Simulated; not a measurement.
Working through a ranking of structure types by relaxed energy of HfPt3 on several prototypes

With the program through its Python package.

Interactive session:
```pycon
>>> import csv
>>> import warnings
>>> import dft as az
>>> import numpy as np
>>> import spglib
>>> def fe3al(A, B, a):
...     return (
...         az.Lattice.fcc(a)
...         .space_group(225)
...         .atom(A, (0, 0, 0))
...         .atom(B, (0.5, 0.5, 0.5))
...         .atom(B, (0.25, 0.25, 0.25))
...         .primitive()
...     )
...
>>> def reo3(first, second, a):
...     return (
...         az.Lattice.cubic(a)
...         .space_group(221)
...         .atom(first, (0, 0, 0))
...         .atom(second, (0.5, 0, 0))
...     )
...
>>> def cu3au(first, second, a):
...     return (
...         az.Lattice.cubic(a)
...         .space_group(221)
...         .atom(first, (0, 0, 0))
...         .atom(second, (0, 0.5, 0.5))
...     )
...
>>> def solve(name, crystal):
...     calc = (
...         crystal.calculation()
...         .functional("r2scan")
...         .basis(620)
...         .kpoints(spacing=0.27)
...         .occupations("gaussian", width=0.05)
...         .stress()
...         .band_table()
...     )
...     calc = calc.relax(force_tolerance=0.01, cell=True)
...     return calc.run()
...
>>> def relaxed_twice(name, crystal):
...     # the second pass draws mesh and plane waves anew for the relaxed cell
...     first = solve(name, crystal)
...     again = az.Crystal(lattice=az.Lattice.of(first.lattice.cell_ang))
...     for site in first.report["lattice"]["sites"]:
...         again = again.atom(site["symbol"], site["position_frac"])
...     return solve(name, again)
...
>>> def space_group(outcome):
...     sites = outcome.report["lattice"]["sites"]
...     kinds = sorted({site["symbol"] for site in sites})
...     cell = (outcome.lattice.cell_ang, [site["position_frac"] for site in sites], [kinds.index(site["symbol"]) for site in sites])
...     return spglib.get_spacegroup(cell, symprec=0.01)
...
>>> def volume_per_atom(outcome):
...     return abs(np.linalg.det(outcome.lattice.cell_ang)) / len(outcome.lattice.sites)
...
>>> def pressure_gpa(outcome):
...     return float(np.trace(outcome.report["stress_gpa"]) / 3)
...
>>> warnings.simplefilter("ignore", az.DeckWarning)
>>> phases = {}
>>> phases["Fe3Al"] = fe3al("Hf", "Pt", 6.35)
>>> phases["ReO3"] = reo3("Hf", "Pt", 4.37)
>>> phases["Cu3Au"] = cu3au("Hf", "Pt", 4.0)
>>> done = {name: relaxed_twice(name, crystal) for name, crystal in phases.items()}
>>> energy = {name: o.report["energy_sigma0_ev"] / len(o.lattice.sites) for name, o in done.items()}
>>> lowest = min(energy.values())
>>> rows = [(name, len(o.lattice.sites), 1000 * (energy[name] - lowest), space_group(o), volume_per_atom(o), pressure_gpa(o)) for name, o in done.items()]
>>> rows.sort(key=lambda row: row[2])
>>> with open("prototypes.csv", "w", newline="") as handle:
...     writer = csv.writer(handle)
...     writer.writerow(["phase", "atoms", "dE (meV/atom)", "space group", "V (A^3/atom)", "P (GPa)"])
...     writer.writerows([round(v, 4) if isinstance(v, float) else v for v in row] for row in rows)
...
60
>>> print(open("prototypes.csv").read())
phase,atoms,dE (meV/atom),space group,V (A^3/atom),P (GPa)
Cu3Au,4,0.0,Pm-3m (221),16.0814,-0.0316
Fe3Al,4,343.9948,Fm-3m (225),16.5481,0.0008
ReO3,4,2292.3417,Pm-3m (221),30.1438,0.0236
>>> print("lowest in energy:", rows[0][0])
lowest in energy: Cu3Au
```

Spin is left out of this run. Pressure is positive in compression. Spin-orbit coupling, which matters for elements this heavy, is left out. The cells are built on prototypes, so most aren't the phase found in nature. Rows bear the name of their start, and a relaxation keeps or raises the symmetry. Differences under about 40 meV an atom lie within the error of mesh and functional. Hardware and time: 5.6 min on 1 thread of Arm Neoverse V1 (shared host), peak memory 1 GiB.
